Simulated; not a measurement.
LaSc3O6 (A-La2O3 sites, Pm): the band gap by level of theory

All numbers come from an electronic-structure code. Note: simulated data, non-magnetic, for a generated structure that need not be the stable one.

Structure: a 10-atom cell of LaSc3O6 built on A-La2O3 (relaxed group Pm), at its r2SCAN minimum. Space group Pm (No. 6), monoclinic; conventional cell a = 5.674 Å, b = 3.488 Å, c = 6.264 Å, β = 90.5°, 12.40 Å³ an atom. La has 8 O at 2.32–2.85 Å; Sc has 6 O at 1.99–2.51 Å; O has 3 Sc at 2.12–2.21 Å and 2 La at 2.83–2.85 Å; O has 2 Sc at 2.04–2.10 Å and 2 La at 2.32 Å; O has 5 Sc at 2.27–2.51 Å and 1 La at 2.65 Å; Sc has 7 O at 2.08–2.48 Å; Sc has 7 O at 2.06–2.41 Å; O has 4 Sc at 1.99–2.22 Å (further sites aren't listed).

```xyz
10
Lattice="5.6743 0.0000 -0.0245 0.0000 3.4880 0.0000 -0.0256 0.0000 6.2642" Properties=species:S:1:pos:R:3 pbc="T T T"
La    4.5095    0.0000    2.1244
Sc    1.5755    1.7440    0.8525
O     1.6618    0.0000    2.0581
O     3.6182    1.7440    0.8880
O     0.0933    0.0000   -0.1812
Sc    4.2249    1.7440    5.1526
Sc    1.4136    0.0000    4.2511
O     2.0087    1.7440    5.1807
O     3.5536    0.0000    4.2407
O    -0.0767    1.7440    3.5245
```

Band edges at fixed r2SCAN geometry:
```
  level  k mesh  gap (eV)      kind  edges  least direct gap (eV)        rough cost
    PBE   4×8×4      3.21  indirect  Γ → D                   3.25   80 core-seconds
PBE+SOC   4×8×4      3.21  indirect  Γ → D                   3.25    8 core-minutes
 r2SCAN   4×8×4      3.62  indirect  Γ → D                   3.70  2.4 core-minutes
```
PBE: smearing of 0.02 eV; the others have fixed occupations.
Wave cutoffs: 420 eV, 500 eV (r2SCAN). Set aside, since their points miss a band edge that the other levels read or their mesh is too coarse: HSE06, PBE0.
Costs come from shared machines and give only the order; PBE's includes the band path. The runs had 4 threads of Arm Neoverse V1 (shared host).

With r2SCAN the valence top lies at Γ and the conduction bottom at D, 3.62 eV higher; the smallest vertical gap, at Γ, is 3.70 eV. Spin-orbit coupling changes the PBE gap by 0.00 eV, to 3.21 eV.

Spin-orbit coupling moves the least or the direct gap by up to 0.01 eV, so it can be left out where a tenth of an eV counts. All these functionals give a gap of the same kind, indirect.

Only the levels marked +SOC include spin-orbit coupling.
